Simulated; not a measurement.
Structure: HfGe2N4 (MoSi2N4-type monolayer), at its r2SCAN minimum. The sheet's in-plane cell has a = 3.139 Å, b = 3.139 Å (γ = 120.0°), and its outermost atoms lie 7.15 Å apart along the normal. Around Hf lie 6 N at 2.16 Å; around N lie 1 Ge at 1.86 Å and 3 Hf at 2.16 Å; around Ge lie 4 N at 1.86–1.89 Å; around N lie 3 Ge at 1.89 Å.

```
Hf N Ge
1.0
     3.13883    0.00000    0.00000
    -1.56942    2.71831    0.00000
     0.00000    0.00000   38.44884
Hf N Ge
1 4 2
Cartesian
  0.0000 0.0000 13.0000
  0.0000 1.8122 14.1680
  1.5694 0.9061 11.8320
  1.5694 0.9061 16.5766
  0.0000 1.8122 9.4234
  0.0000 1.8122 16.0261
  1.5694 0.9061 9.9739
```
Periodic in the plane only; c spans the vacuum.

4 runs of a plane-wave code on this cell differ in the functional (and in the settings that go with it). Levels are in eV from each run's valence top; v1 is the last filled band, c1 the first empty one.

Run A, mean stress -0.4 N/m (compression positive):

| point | v2 | v1 | c1 | c2 |
| --- | --- | --- | --- | --- |
| Γ | 0.00 | 0.00 | 3.44 | 4.09 |
| M | -0.81 | -0.72 | 3.18 | 5.21 |
| K | -1.41 | -1.41 | 6.23 | 6.73 |

Run B, mean stress -0.4 N/m (compression positive):

| point | v2 | v1 | c1 | c2 |
| --- | --- | --- | --- | --- |
| Γ | 0.00 | 0.00 | 2.73 | 3.37 |
| M | -0.80 | -0.71 | 2.46 | 4.47 |
| K | -1.38 | -1.38 | 5.48 | 5.98 |

Run C, mean stress +5.5 N/m (compression positive):

| point | v2 | v1 | c1 | c2 |
| --- | --- | --- | --- | --- |
| Γ | 0.00 | 0.00 | 1.37 | 2.04 |
| M | -0.69 | -0.62 | 1.37 | 3.19 |
| K | -1.19 | -1.19 | 4.17 | 4.60 |

Run D, mean stress 0.0 N/m (compression positive):

| point | v2 | v1 | c1 | c2 |
| --- | --- | --- | --- | --- |
| Γ | 0.00 | 0.00 | 1.85 | 2.51 |
| M | -0.70 | -0.65 | 1.77 | 3.70 |
| K | -1.22 | -1.22 | 4.63 | 5.08 |

Problem. Match the runs to PBE, r2SCAN, HSE06, PBE0.

Solution. A is PBE0, B is HSE06, C is PBE, D is r2SCAN. In order of the gap: PBE 1.37, r2SCAN 1.77, HSE06 2.46, PBE0 3.18 eV. The stress vanishes for r2SCAN, which relaxed the cell.

The cell comes from a prototype generator: it can be a known phase or a hypothetical one. Spin polarisation is off.

Spin-orbit coupling is left out, which matters wherever the heavy atoms make up the band edges.

The program warns that its thresholds are loose for a hybrid's stress.

The meshes of the hybrids are coarse, so their gaps aren't converged to the digits shown.

For some runs the program warns that the potential is rough where the density is thin, which bears on empty states near the vacuum.

Wall times with 7 atoms in the input: PBE band structure, 10 s; r2SCAN single point, 16 s; PBE relaxation, 49 s; r2SCAN relaxation, 57 s; HSE06 single point, 2.7 min; PBE0 single point, 2.7 min. They ran on 4 threads of Arm Neoverse V1. Launch command: `dft run input.yaml --threads 4 --pin off --max-ram 5529MiB --backend cpu --events-out ev --progress --plain --runs-dir out`. The times give a sense of scale, and aren't a controlled comparison. The hosts were shared, and the program was a development build.
